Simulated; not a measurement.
Input

```yaml
crystal:
  lattice:
    - [3.3772842427, 0.0, 0.0]
    - [-1.6886421214, 2.92481395, 0.0]
    - [0.0, 0.0, 5.6150199658]
  atoms:
    - { symbol: Sn, position: [0.3333333333, 0.6666666667, 0.25] }
    - { symbol: Sn, position: [0.6666666667, 0.3333333333, 0.75] }
hamiltonian:
  xc: pbe
  pseudopotentials:
    kind: paw_fr
    paw:
      Sn: "pseudopotentials/Sn.paw"
basis:
  ecutwfc: 420
  fft_grid_basis: typed
kpoints:
  mp_grid: { grid: [11, 11, 6], shift: [0, 0, 0] }
magnetization:
  noncollinear: true
  spin_orbit: true
scf:
  occupations: { method: fermi_dirac, width: 0.1 }
```

and its output:

```
Engine: dft, x86_64-unknown-linux-gnu
Pseudopotentials: kind: paw_fr
Pseudopotential: Sn, paw_fr, valence charge 14, recommended cutoff 420 eV (normal) 
Functional definition: PBE
  parameter kappa = 0.804
  parameter beta = 0.06672455060314922
  exchange = pbe_x(kappa = kappa, mu = beta*pi^2/3)
  correlation = pbe_c(beta = beta)
non-collinear run that drives no moment, with spin-orbit: no starting moment large enough to seed its density (crystal.atoms[].spin), no starting occupations that ask for one, no magnetisation constraint and no magnetic field, so the semilocal B_xc is pinned to zero
Crystal: 2 atoms, lattice volume = 55.465 Å³
Basis set: ecut = 420 eV, 1099 PW (Γ)
Bands: 36, of which v1, the nominal top of the filled ones, is band 28 counted from 1 (27 counted from 0)
Symmetry: 24 space group operations + 24 with time reversal
Magnetic group: BNS 194.264 (UNI 1494), of the structure as read, at distance tolerance 3.8e-5 Å
k-points: 64 of 726
Projection manifold: j_resolved (fully-relativistic pseudo-atomic orbitals)
Non-local potential: Sn, projectors of the file, l = 0: 2, l = 1: 4, l = 2: 4, l = 3: 4
PAW form: soft (Blöchl's): semilocal exchange-correlation on the pseudo side does not see the compensation charge
PAW one-centre angular grid: Sn, 590 points (default); XC on 64 Gauss nodes
Initial density: superposition of atomic densities (chi_scale 0.1, normalization cell)
Initial wavefunctions: pseudopotential atomic-orbital guess
Functional: x = pbe(κ = 0.804, μ = 0.2195149727645171), c = pbe(β = 0.06672455060314922)
SCF iter   1: F=—  HF=-12052.655866 eV  |F-HF|=—  |Δ(HF+E_count)|=         —  Δρ=9.04e-3  dr2=6.10e-2  dr2_m=0.00e0 (ungated)  ethr=3.10e-3  |M|=0.00e0 ∫|m|=0.00e0 μB  |m|>n=0.0e0 m-floor=0.0e0 τ_xc=0.0e0  β_m=0.30  ⟨swp⟩=9.5  Hψ=6332  notcnv=0
spin=Noncollinear: Kerker preconditioning applied to the charge; magnetization (m_x, m_y, m_z) channels mix plain (no charge-response kernel on spin).
SCF iter   2: F=—  HF=-12052.646016 eV  |F-HF|=—  |Δ(HF+E_count)|=   9.85e-3  Δρ=7.42e-3  dr2=4.11e-2  dr2_m=0.00e0 (ungated)  ethr=2.18e-4  |M|=0.00e0 ∫|m|=0.00e0 μB  |m|>n=0.0e0 m-floor=0.0e0 τ_xc=0.0e0  β_m=0.61  ⟨swp⟩=1.1  Hψ=1415  notcnv=0  defer=2
SCF iter   3: F=—  HF=-12052.634668 eV  |F-HF|=—  |Δ(HF+E_count)|=   1.13e-2  Δρ=1.89e-3  dr2=1.02e-3  dr2_m=0.00e0 (ungated)  ethr=1.47e-4  |M|=0.00e0 ∫|m|=0.00e0 μB  |m|>n=0.0e0 m-floor=0.0e0 τ_xc=0.0e0  β_m=0.82  ⟨swp⟩=2.1  Hψ=2220  notcnv=0  defer=2
SCF iter   4: F=—  HF=-12052.634776 eV  |F-HF|=—  |Δ(HF+E_count)|=   1.08e-4  Δρ=1.43e-3  dr2=1.32e-3  dr2_m=0.00e0 (ungated)  ethr=3.66e-6  |M|=0.00e0 ∫|m|=0.00e0 μB  |m|>n=0.0e0 m-floor=0.0e0 τ_xc=0.0e0  β_m=0.68  ⟨swp⟩=2.0  Hψ=2007  notcnv=0  defer=2
SCF iter   5: F=—  HF=-12052.633931 eV  |F-HF|=—  |Δ(HF+E_count)|=   8.45e-4  Δρ=2.93e-4  dr2=3.98e-5  dr2_m=0.00e0 (ungated)  ethr=3.66e-6  |M|=0.00e0 ∫|m|=0.00e0 μB  |m|>n=0.0e0 m-floor=0.0e0 τ_xc=0.0e0  β_m=0.84  ⟨swp⟩=2.0  Hψ=1998  notcnv=0  defer=2
SCF iter   6: F=—  HF=-12052.633917 eV  |F-HF|=—  |Δ(HF+E_count)|=   1.37e-5  Δρ=2.82e-5  dr2=3.38e-7  dr2_m=0.00e0 (ungated)  ethr=1.42e-7  |M|=0.00e0 ∫|m|=0.00e0 μB  |m|>n=0.0e0 m-floor=0.0e0 τ_xc=0.0e0  β_m=0.92  ⟨swp⟩=2.0  Hψ=1998  notcnv=0  defer=2
SCF iter   7: F=-12052.633917 eV  HF=-12052.633917 eV  |F-HF|=5.40e-8  |Δ(HF+E_count)|=   3.70e-7  Δρ=1.26e-5  dr2=6.75e-8  dr2_m=0.00e0 (ungated)  ethr=3.57e-10  |M|=0.00e0 ∫|m|=0.00e0 μB  |m|>n=0.0e0 m-floor=0.0e0 τ_xc=0.0e0  ⟨swp⟩=3.0  Hψ=2563  notcnv=0
SCF 1 converged in 7 iterations: F = -12052.633917 eV  dr2 = 6.75e-8
SCF converged after 7 iterations
Magnetization: |M| = 0.0000 μB,  M = (+0.0000, +0.0000, +0.0000) μB
Absolute magnetization: 0.0000 μB (∫|m|)
  site 0: m = (+0.0000, +0.0000, +0.0000) μB, |m| = 0.0000 μB  (R = 1.39 Å)
  site 1: m = (+0.0000, +0.0000, +0.0000) μB, |m| = 0.0000 μB  (R = 1.39 Å)
Free energy (F): -12052.633917 eV
Harris-Foulkes:  -12052.633917 eV  (|F-HF|=5.40e-8)
Internal energy: -12052.602637 eV  (E = F + TS)
E sigma→0 (E₀):  -12052.618277 eV
Entropy (-TS):   -0.031281 eV (-15.640 meV/atom)
Fermi energy:    10.583034 eV
--- Per-component energies (eV) ---
  E_band       = -169.096094
  E_kinetic    = 371.635276
  E_local      = -1674.969322  (includes V_loc(G=0)·N_el)
  E_nonlocal   = -65.100853
  E_hartree    = 1048.527251
  E_xc         = -766.211792
  E_vxc        = -192.593994  (∫ρ·V_xc dr)
  E_paw        = -8273.596783  (= ΣΔE_a)
  E_vpaw       = -705.107711  (= ΣTr[D̂ρ^β])
  E_aug_tail   = -0.000001  (compensation charges beyond the density's cutoff)
  E_ewald      = -2692.886412
  E_smearing   = -0.031281  (= −TS)
  E_closure    = -0.000000  (closes the sum)
  Σ components = -12052.633917   (vs F -12052.633917, Δ=0.00e0)
```

Command:

```sh
dft run input.yaml --threads 1 --pin off --max-ram 3584MiB --backend cpu --events-out ev --progress --plain --runs-dir out
```

On 1 thread of Intel(R) Xeon(R) Platinum 8259CL CPU @ 2.50GHz (Skylake/Cascade Lake) (shared host) this took about 21 s of wall time and 19 s of CPU time.
